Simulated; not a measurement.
# CuO (F-43m): equation of state

Aim: energy against volume of CuO in PBE, for its equilibrium volume and stiffness.

Program: an electronic-structure code. These are calculated values, not measurements. Logs are shortened: lines on timing, memory, paths and dates and some standing lists are left out, and cuts for length are marked.

**1. The crystal as given**

Symmetry: F-43m, No. 216, cubic system. The conventional cell has a = 4.655 Å, b = 4.655 Å, c = 4.655 Å, α = 90.00°, β = 90.00°, γ = 90.00°. Cu (site symmetry -43m) has 4 O at 2.02 Å as nearest neighbours. O (site symmetry -43m) has 4 Cu at 2.02 Å as nearest neighbours.

Measurements of this composition are mostly on another form, of space group No. 15.

**2. Single point, PBE, 11.85 Å³/atom (volume scaled by 0.94)**

input.yaml

```yaml
crystal:
  lattice:
    - [0.0, 2.2797444458, 2.2797444458]
    - [2.2797444458, 0.0, 2.2797444458]
    - [2.2797444458, 2.2797444458, 0.0]
  atoms:
    - { symbol: Cu, position: [0.0, 0.0, 0.0] }
    - { symbol: O, position: [0.25, 0.25, 0.25] }
hamiltonian:
  xc: pbe
  pseudopotentials: { kind: paw }
kpoints:
  mp_grid: { grid: [10, 10, 10] }
scf:
  occupations: { method: fermi_dirac, width: 0.05 }
output:
  forces: true
  stress: true
  eigenvalues: true
  write_density: true
  write_potential: true
  elf: true
  volumetric_format: npy
```

Potentials or basis: built-in PAW.

Launch:

```
dft run input.yaml --threads 2 --pin off --max-ram 5632MiB --backend cpu --events-out ev --progress --plain --runs-dir out
```

The program printed:

```text
Warning: RAYON_NUM_THREADS=2 ignored (pool sized by the plan → 2); use --threads N
Engine: dft, x86_64-unknown-linux-gnu
Pseudopotentials: kind: paw
Pseudopotential: Cu, paw, valence charge 19, recommended cutoff 420 eV (normal), Cu.paw
Pseudopotential: O, paw, valence charge 6, recommended cutoff 420 eV (normal), O.paw
Functional definition: PBE
  parameter kappa = 0.804
  parameter beta = 0.06672455060314922
  exchange = pbe_x(kappa = kappa, mu = beta*pi^2/3)
  correlation = pbe_c(beta = beta)
Crystal: 2 atoms, lattice volume = 23.697 Å³
Basis set: ecut = 420 eV, 459 PW (Γ), exchange–correlation on 48×48×48 points (8 copies of the dense FFT grid, shifted against one another)
Bands: 17, of which v1, the nominal top of the filled ones, is band 13 counted from 1 (12 counted from 0)
Symmetry: 24 space group operations
Space group: F-43m (ITA 216), of the structure as read, at distance tolerance 2.9e-5 Å
k-points: 47 of 1000 (time reversal used)
Non-local potential: Cu, projectors of the file, l = 0: 3, l = 1: 2, l = 2: 3, l = 3: 1
Non-local potential: O, projectors of the file, l = 0: 2, l = 1: 2, l = 2: 1
PAW form: soft (Blöchl's): semilocal exchange-correlation on the pseudo side does not see the compensation charge
PAW one-centre angular grid: Cu, 590 points (default); XC on 64 Gauss nodes
PAW one-centre angular grid: O, 110 points (default); XC on 64 Gauss nodes
Initial density: superposition of atomic densities (neutral atoms: chi_scale 0, normalization atom), corrected by the library's trained network
Initial wavefunctions: pseudopotential atomic-orbital guess
Functional: x = pbe(κ = 0.804, μ = 0.2195149727645171), c = pbe(β = 0.06672455060314922)
SCF iter   1: F=—  HF=-7190.973661 eV  |F-HF|=—  |Δ(HF+E_count)|=         —  Δρ=5.45e-3  dr2=6.94e-3  ethr=1.77e-3  ⟨swp⟩=5.9  Hψ=3592  notcnv=0
preconditioner: auto → LDOS  [metal: Δε(μ)=0.023 eV  Ē_g=13.762 eV  σ=0.050 eV  W_gap=0.12  n_scr=8 (ndim 8)  ℏωp=31.5 eV  f_vac=0.089  D(μ)=2.84/eV (n_scr^D=50)  β→1.0]
SCF iter   2: F=—  HF=-7190.973716 eV  |F-HF|=—  |Δ(HF+E_count)|=   5.42e-5  Δρ=4.69e-3  dr2=3.95e-3  ethr=2.78e-5  ⟨swp⟩=2.6  Hψ=1611  notcnv=0
SCF iter   3: F=—  HF=-7190.973411 eV  |F-HF|=—  |Δ(HF+E_count)|=   3.04e-4  Δρ=2.19e-3  dr2=9.47e-4  ethr=1.58e-5  ⟨swp⟩=2.2  Hψ=1132  notcnv=0
SCF iter   4: F=—  HF=-7190.973267 eV  |F-HF|=—  |Δ(HF+E_count)|=   1.44e-4  Δρ=2.29e-3  dr2=8.82e-4  ethr=3.79e-6  ⟨swp⟩=2.2  Hψ=1341  notcnv=0
SCF iter   5: F=—  HF=-7190.973139 eV  |F-HF|=—  |Δ(HF+E_count)|=   1.28e-4  Δρ=7.49e-4  dr2=9.22e-5  ethr=3.53e-6  ⟨swp⟩=1.0  Hψ=799  notcnv=0
SCF iter   6: F=—  HF=-7190.973121 eV  |F-HF|=—  |Δ(HF+E_count)|=   1.83e-5  Δρ=9.00e-5  dr2=1.28e-6  ethr=3.69e-7  ⟨swp⟩=2.1  Hψ=968  notcnv=0
SCF iter   7: F=-7190.973121 eV  HF=-7190.973121 eV  |F-HF|=4.04e-10  |Δ(HF+E_count)|=   6.69e-8  Δρ=7.62e-6  dr2=7.87e-9  ethr=4.00e-10  ⟨swp⟩=6.0  Hψ=4707  notcnv=0
SCF 1 converged in 7 iterations: F = -7190.973121 eV  dr2 = 7.87e-9
SCF converged after 7 iterations
Free energy (F): -7190.973121 eV
Harris-Foulkes:  -7190.973121 eV  (|F-HF|=4.04e-10)
Internal energy: -7190.950648 eV  (E = F + TS)
E sigma→0 (E₀):  -7190.961884 eV
Entropy (-TS):   -0.022473 eV (-11.236 meV/atom)
Fermi energy:    9.331218 eV
--- Per-component energies (eV) ---
  E_band       = -484.930828
  E_kinetic    = 468.820789
  E_local      = -5210.062932  (includes V_loc(G=0)·N_el)
  E_nonlocal   = 439.939860
  E_hartree    = 2254.020264
  E_xc         = -160.856369
  E_vxc        = -206.392069  (∫ρ·V_xc dr)
  E_paw        = -1819.856934  (= ΣΔE_a)
  E_vpaw       = -485.286540  (= ΣTr[D̂ρ^β])
  E_aug_tail   = 0.002875  (compensation charges beyond the density's cutoff)
  E_ewald      = -3162.958201
  E_smearing   = -0.022473  (= −TS)
  E_closure    = 0.000000  (closes the sum)
  Σ components = -7190.973121   (vs F -7190.973121, Δ=0.00e0)
--- Forces (eV/Å), atoms counted from 1 ---
  atom   1  Cu     0.00000000    -0.00000000     0.00000000
  atom   2  O      0.00000000    -0.00000000    -0.00000000
  max |Σ_I F_I| component: 5.90e-17 eV/Å
--- Stress (GPa, compression-positive) ---
       -3.016243       0.000000      -0.000000
       -0.000000      -3.016243       0.000000
       -0.000000       0.000000      -3.016243
  P = ⅓ Tr σ = -3.0162 GPa (-30.162 kbar)
--- Band table (eV; the first three rows and the last of 47) ---
  k-point 0: bands = ["-102.7162", "-60.0912", "-60.0912", "-60.0912", "-9.4235", "4.5695", "4.5695", "4.5695", "7.3683", "7.3683", "10.1111", "10.1111", "10.1111", "10.2355", "23.4874", "23.4874", "23.4874"]
  k-point 1: bands = ["-102.7162", "-60.0918", "-60.0913", "-60.0913", "-9.3668", "4.4111", "4.5988", "4.5988", "7.3586", "7.3586", "9.5972", "10.0482", "10.0482", "10.9471", "22.5886", "23.5702", "23.5702"]
  k-point 2: bands = ["-102.7162", "-60.0933", "-60.0916", "-60.0916", "-9.2155", "4.0665", "4.6730", "4.6730", "7.3483", "7.3483", "8.9878", "9.8754", "9.8754", "12.0467", "20.8624", "23.6562", "23.6562"]
  k-point 46: bands = ["-102.7158", "-60.0961", "-60.0947", "-60.0936", "-8.6079", "3.9504", "4.6316", "5.2525", "7.1670", "7.3289", "7.7038", "7.9285", "8.7257", "16.6553", "18.9286", "20.3552", "21.3156"]
```

Run time: 2.8 s. Hardware: 2 threads of AMD EPYC (Zen 3), shared host; peak memory 0.33 GiB.

What came out:

```yaml
Free_energy: -7190.9731 eV
Pressure: -3.0 GPa
Band_gap_on_the_k_mesh: none (metal or under the smearing width)
```

Caveat: the pressure holds a Pulay correction of +0.6 GPa for the finite cutoff; an odd number of electrons without spin polarisation forces a metal; a magnetic or distorted state may lie lower; the run has no spin polarisation; semilocal functionals often make such compounds metallic where correlation or magnetic order opens a gap, which also shifts bond lengths.

**3. Single point, PBE, 12.10 Å³/atom (volume scaled by 0.96)**

input.yaml

```yaml
crystal:
  lattice:
    - [0.0, 2.2957995131, 2.2957995131]
    - [2.2957995131, 0.0, 2.2957995131]
    - [2.2957995131, 2.2957995131, 0.0]
  atoms:
    - { symbol: Cu, position: [0.0, 0.0, 0.0] }
    - { symbol: O, position: [0.25, 0.25, 0.25] }
hamiltonian:
  xc: pbe
  pseudopotentials: { kind: paw }
kpoints:
  mp_grid: { grid: [10, 10, 10] }
scf:
  occupations: { method: fermi_dirac, width: 0.05 }
output:
  forces: true
  stress: true
  eigenvalues: true
```

Potentials or basis: built-in PAW.

Launch:

```
dft run input.yaml --threads 2 --pin off --max-ram 5632MiB --backend cpu --events-out ev --progress --plain --runs-dir out
```

It took 2.4 s on 2 threads of AMD EPYC (Zen 3), shared host; peak memory 0.32 GiB.

The run converged. Its results:

```
Free energy            : -7190.9596 eV
Pressure               : -5.5 GPa
Band gap on the k mesh : none (metal or under the smearing width)
```

Caveat: the pressure holds a Pulay correction of +0.6 GPa for the finite cutoff; an odd number of electrons without spin polarisation forces a metal; a magnetic or distorted state may lie lower; the run has no spin polarisation; semilocal functionals often make such compounds metallic where correlation or magnetic order opens a gap, which also shifts bond lengths.

**4. Single point, PBE, 12.35 Å³/atom (volume scaled by 0.98)**

Changes to input.yaml since step 3:

```diff
@@ -2,5 +2,5 @@
   lattice:
-    - [0.0, 2.2957995131, 2.2957995131]
-    - [2.2957995131, 0.0, 2.2957995131]
-    - [2.2957995131, 2.2957995131, 0.0]
+    - [0.0, 2.3116331135, 2.3116331135]
+    - [2.3116331135, 0.0, 2.3116331135]
+    - [2.3116331135, 2.3116331135, 0.0]
   atoms:
```

Launch:

```
dft run input.yaml --threads 2 --pin off --max-ram 5632MiB --backend cpu --events-out ev --progress --plain --runs-dir out
```

Run time: 2.5 s. Hardware: 2 threads of AMD EPYC (Zen 3), shared host; peak memory 0.33 GiB.

Results (log left out):

| Item | Value |
| --- | --- |
| Free energy | -7190.9389 eV |
| Pressure | -7.6 GPa |
| Band gap on the k mesh | none (metal or under the smearing width) |

Caveat: the pressure holds a Pulay correction of +0.6 GPa for the finite cutoff; an odd number of electrons without spin polarisation forces a metal; a magnetic or distorted state may lie lower; the run has no spin polarisation; semilocal functionals often make such compounds metallic where correlation or magnetic order opens a gap, which also shifts bond lengths.

**5. Single point, PBE, 12.60 Å³/atom**

Changes to input.yaml since step 4:

```diff
@@ -2,5 +2,5 @@
   lattice:
-    - [0.0, 2.3116331135, 2.3116331135]
-    - [2.3116331135, 0.0, 2.3116331135]
-    - [2.3116331135, 2.3116331135, 0.0]
+    - [0.0, 2.32725273, 2.32725273]
+    - [2.32725273, 0.0, 2.32725273]
+    - [2.32725273, 2.32725273, 0.0]
   atoms:
@@ -19 +19,5 @@
   eigenvalues: true
+  write_density: true
+  write_potential: true
+  elf: true
+  volumetric_format: npy
```

Launch:

```
dft run input.yaml --threads 2 --pin off --max-ram 5632MiB --backend cpu --events-out ev --progress --plain --runs-dir out
```

Run time: 3.1 s. Hardware: 2 threads of AMD EPYC (Zen 3), shared host; peak memory 0.34 GiB.

Results (log left out):

- Free energy: -7190.9117 eV
- Pressure: -9.6 GPa
- Band gap on the k mesh: none (metal or under the smearing width)

Caveat: the pressure holds a Pulay correction of +0.6 GPa for the finite cutoff; an odd number of electrons without spin polarisation forces a metal; a magnetic or distorted state may lie lower; the run has no spin polarisation; semilocal functionals often make such compounds metallic where correlation or magnetic order opens a gap, which also shifts bond lengths.

**6. Single point, PBE, 12.86 Å³/atom (volume scaled by 1.02)**

input.yaml

```yaml
crystal:
  lattice:
    - [0.0, 2.3426654489, 2.3426654489]
    - [2.3426654489, 0.0, 2.3426654489]
    - [2.3426654489, 2.3426654489, 0.0]
  atoms:
    - { symbol: Cu, position: [0.0, 0.0, 0.0] }
    - { symbol: O, position: [0.25, 0.25, 0.25] }
hamiltonian:
  xc: pbe
  pseudopotentials: { kind: paw }
kpoints:
  mp_grid: { grid: [10, 10, 10] }
scf:
  occupations: { method: fermi_dirac, width: 0.05 }
output:
  forces: true
  stress: true
  eigenvalues: true
```

Potentials or basis: built-in PAW.

Launch:

```
dft run input.yaml --threads 2 --pin off --max-ram 5632MiB --backend cpu --events-out ev --progress --plain --runs-dir out
```

Run time: 2.5 s. Hardware: 2 threads of AMD EPYC (Zen 3), shared host; peak memory 0.33 GiB.

Results (log left out):

* Free energy: -7190.8789 eV
* Pressure: -11.3 GPa
* Band gap on the k mesh: none (metal or under the smearing width)

Caveat: the pressure holds a Pulay correction of +0.6 GPa for the finite cutoff; an odd number of electrons without spin polarisation forces a metal; a magnetic or distorted state may lie lower; the run has no spin polarisation; semilocal functionals often make such compounds metallic where correlation or magnetic order opens a gap, which also shifts bond lengths.

**7. Single point, PBE, 13.11 Å³/atom (volume scaled by 1.04)**

Changes to input.yaml since step 6:

```diff
@@ -2,5 +2,5 @@
   lattice:
-    - [0.0, 2.3426654489, 2.3426654489]
-    - [2.3426654489, 0.0, 2.3426654489]
-    - [2.3426654489, 2.3426654489, 0.0]
+    - [0.0, 2.3578779885, 2.3578779885]
+    - [2.3578779885, 0.0, 2.3578779885]
+    - [2.3578779885, 2.3578779885, 0.0]
   atoms:
```

Potentials or basis: built-in PAW.

Launch:

```
dft run input.yaml --threads 2 --pin off --max-ram 5632MiB --backend cpu --events-out ev --progress --plain --runs-dir out
```

The program printed:

```text
Warning: RAYON_NUM_THREADS=2 ignored (pool sized by the plan → 2); use --threads N
Engine: dft, x86_64-unknown-linux-gnu
Pseudopotentials: kind: paw
Pseudopotential: Cu, paw, valence charge 19, recommended cutoff 420 eV (normal), Cu.paw
Pseudopotential: O, paw, valence charge 6, recommended cutoff 420 eV (normal), O.paw
Functional definition: PBE
  parameter kappa = 0.804
  parameter beta = 0.06672455060314922
  exchange = pbe_x(kappa = kappa, mu = beta*pi^2/3)
  correlation = pbe_c(beta = beta)
Crystal: 2 atoms, lattice volume = 26.218 Å³
Basis set: ecut = 420 eV, 531 PW (Γ), exchange–correlation on 48×48×48 points (8 copies of the dense FFT grid, shifted against one another)
Bands: 17, of which v1, the nominal top of the filled ones, is band 13 counted from 1 (12 counted from 0)
Symmetry: 24 space group operations
Space group: F-43m (ITA 216), of the structure as read, at distance tolerance 3.0e-5 Å
k-points: 47 of 1000 (time reversal used)
Non-local potential: Cu, projectors of the file, l = 0: 3, l = 1: 2, l = 2: 3, l = 3: 1
Non-local potential: O, projectors of the file, l = 0: 2, l = 1: 2, l = 2: 1
PAW form: soft (Blöchl's): semilocal exchange-correlation on the pseudo side does not see the compensation charge
PAW one-centre angular grid: Cu, 590 points (default); XC on 64 Gauss nodes
PAW one-centre angular grid: O, 110 points (default); XC on 64 Gauss nodes
Initial density: superposition of atomic densities (neutral atoms: chi_scale 0, normalization atom), corrected by the library's trained network
Initial wavefunctions: pseudopotential atomic-orbital guess
Functional: x = pbe(κ = 0.804, μ = 0.2195149727645171), c = pbe(β = 0.06672455060314922)
SCF iter   1: F=—  HF=-7190.841507 eV  |F-HF|=—  |Δ(HF+E_count)|=         —  Δρ=4.65e-3  dr2=5.70e-3  ethr=1.77e-3  ⟨swp⟩=6.0  Hψ=3599  notcnv=0
preconditioner: auto → LDOS  [metal: Δε(μ)=0.029 eV  Ē_g=12.997 eV  σ=0.050 eV  W_gap=0.14  n_scr=14 (ndim 8)  ℏωp=29.9 eV  f_vac=0.128  D(μ)=3.06/eV (n_scr^D=50)  β→1.0]
SCF iter   2: F=—  HF=-7190.841663 eV  |F-HF|=—  |Δ(HF+E_count)|=   1.55e-4  Δρ=4.20e-3  dr2=3.63e-3  ethr=2.28e-5  ⟨swp⟩=2.2  Hψ=1594  notcnv=0
SCF iter   3: F=—  HF=-7190.841336 eV  |F-HF|=—  |Δ(HF+E_count)|=   3.27e-4  Δρ=1.70e-3  dr2=7.23e-4  ethr=1.45e-5  ⟨swp⟩=2.0  Hψ=1013  notcnv=0
SCF iter   4: F=—  HF=-7190.841304 eV  |F-HF|=—  |Δ(HF+E_count)|=   3.20e-5  Δρ=2.27e-3  dr2=9.25e-4  ethr=2.89e-6  ⟨swp⟩=2.0  Hψ=1345  notcnv=0
SCF iter   5: F=—  HF=-7190.841168 eV  |F-HF|=—  |Δ(HF+E_count)|=   1.36e-4  Δρ=9.89e-4  dr2=1.78e-4  ethr=2.89e-6  ⟨swp⟩=1.1  Hψ=807  notcnv=0
SCF iter   6: F=—  HF=-7190.841136 eV  |F-HF|=—  |Δ(HF+E_count)|=   3.17e-5  Δρ=1.50e-4  dr2=4.05e-6  ethr=7.12e-7  ⟨swp⟩=2.4  Hψ=996  notcnv=0
SCF iter   7: F=—  HF=-7190.841134 eV  |F-HF|=—  |Δ(HF+E_count)|=   2.02e-6  Δρ=1.35e-5  dr2=3.45e-8  ethr=4.00e-10  ⟨swp⟩=3.6  Hψ=3238  notcnv=0
SCF iter   8: F=-7190.841134 eV  HF=-7190.841134 eV  |F-HF|=3.55e-11  |Δ(HF+E_count)|=   1.44e-8  Δρ=1.52e-6  dr2=3.95e-10  ethr=1.38e-10  ⟨swp⟩=2.0  Hψ=2405  notcnv=0
SCF 1 converged in 8 iterations: F = -7190.841134 eV  dr2 = 3.95e-10
SCF converged after 8 iterations
Free energy (F): -7190.841134 eV
Harris-Foulkes:  -7190.841134 eV  (|F-HF|=3.55e-11)
Internal energy: -7190.816728 eV  (E = F + TS)
E sigma→0 (E₀):  -7190.828931 eV
Entropy (-TS):   -0.024406 eV (-12.203 meV/atom)
Fermi energy:    7.717615 eV
--- Per-component energies (eV) ---
  E_band       = -517.329362
  E_kinetic    = 466.535239
  E_local      = -5386.426705  (includes V_loc(G=0)·N_el)
  E_nonlocal   = 440.867132
  E_hartree    = 2327.135319
  E_xc         = -159.802956
  E_vxc        = -204.925321  (∫ρ·V_xc dr)
  E_paw        = -1820.980901  (= ΣΔE_a)
  E_vpaw       = -487.654394  (= ΣTr[D̂ρ^β])
  E_aug_tail   = 0.002674  (compensation charges beyond the density's cutoff)
  E_ewald      = -3058.146531
  E_smearing   = -0.024406  (= −TS)
  E_closure    = 0.000000  (closes the sum)
  Σ components = -7190.841134   (vs F -7190.841134, Δ=0.00e0)
--- Forces (eV/Å), atoms counted from 1 ---
  atom   1  Cu     0.00000000    -0.00000000     0.00000000
  atom   2  O      0.00000000    -0.00000000    -0.00000000
  max |Σ_I F_I| component: 8.79e-17 eV/Å
--- Stress (GPa, compression-positive) ---
      -12.745498       0.000000      -0.000000
        0.000000     -12.745498       0.000000
       -0.000000       0.000000     -12.745498
  P = ⅓ Tr σ = -12.7455 GPa (-127.455 kbar)
--- Band table (eV; the first three rows and the last of 47) ---
  k-point 0: bands = ["-104.1148", "-61.4897", "-61.4897", "-61.4897", "-10.3303", "3.5616", "3.5616", "3.5616", "5.9811", "5.9811", "8.4004", "8.4004", "8.4004", "8.5222", "21.2662", "21.2662", "21.2662"]
  k-point 1: bands = ["-104.1148", "-61.4901", "-61.4898", "-61.4898", "-10.2849", "3.4183", "3.5874", "3.5874", "5.9735", "5.9735", "7.9075", "8.3455", "8.3455", "9.2134", "20.4078", "21.3339", "21.3339"]
  k-point 2: bands = ["-104.1147", "-61.4909", "-61.4899", "-61.4899", "-10.1640", "3.1088", "3.6527", "3.6527", "5.9657", "5.9657", "7.3597", "8.1947", "8.1947", "10.2546", "18.7647", "21.4048", "21.4048"]
  k-point 46: bands = ["-104.1145", "-61.4925", "-61.4918", "-61.4911", "-9.6822", "3.0246", "3.5983", "4.1679", "5.8801", "5.9474", "6.2618", "6.4314", "7.1738", "14.8701", "16.4577", "18.3997", "19.0545"]
```

Wall time 2.4 s (2 threads of AMD EPYC (Zen 3), shared host); peak memory 0.33 GiB.

What came out:

| Property | Result |
| --- | --- |
| Free energy | -7190.8411 eV |
| Pressure | -12.7 GPa |
| Band gap on the k mesh | none (metal or under the smearing width) |

Caveat: the pressure holds a Pulay correction of +0.6 GPa for the finite cutoff; an odd number of electrons without spin polarisation forces a metal; a magnetic or distorted state may lie lower; the run has no spin polarisation; semilocal functionals often make such compounds metallic where correlation or magnetic order opens a gap, which also shifts bond lengths.

**8. Single point, PBE, 13.36 Å³/atom (volume scaled by 1.06)**

Changes to input.yaml since step 7:

```diff
@@ -2,5 +2,5 @@
   lattice:
-    - [0.0, 2.3578779885, 2.3578779885]
-    - [2.3578779885, 0.0, 2.3578779885]
-    - [2.3578779885, 2.3578779885, 0.0]
+    - [0.0, 2.3728967245, 2.3728967245]
+    - [2.3728967245, 0.0, 2.3728967245]
+    - [2.3728967245, 2.3728967245, 0.0]
   atoms:
```

Launch:

```
dft run input.yaml --threads 2 --pin off --max-ram 5632MiB --backend cpu --events-out ev --progress --plain --runs-dir out
```

Wall time 2.5 s (2 threads of AMD EPYC (Zen 3), shared host); peak memory 0.33 GiB.

It converged, with:

| Item | Value |
| --- | --- |
| Free energy | -7190.7988 eV |
| Pressure | -14.1 GPa |
| Band gap on the k mesh | none (metal or under the smearing width) |

Caveat: the pressure holds a Pulay correction of +0.6 GPa for the finite cutoff; an odd number of electrons without spin polarisation forces a metal; a magnetic or distorted state may lie lower; the run has no spin polarisation; semilocal functionals often make such compounds metallic where correlation or magnetic order opens a gap, which also shifts bond lengths.

**9. Equation of state, PBE**

Potentials or basis: built-in PAW.

This step only gathers the single runs of the series.

What came out:

```yaml
Equilibrium_volume: "11.57 Å³/atom (rough: see the caveat)"
Bulk_modulus: 135 GPa (rough)
```

Energy against volume, from the lowest point:
```
volume (Å³/atom)  energy (meV/atom)
          11.848               0.00
          12.100               6.77
          12.353              17.11
          12.605              30.72
          12.857              47.10
          13.109              65.99
          13.361              87.15
```

Caveat: the minimum lies near or beyond the end of the volumes run; the run has no spin polarisation.
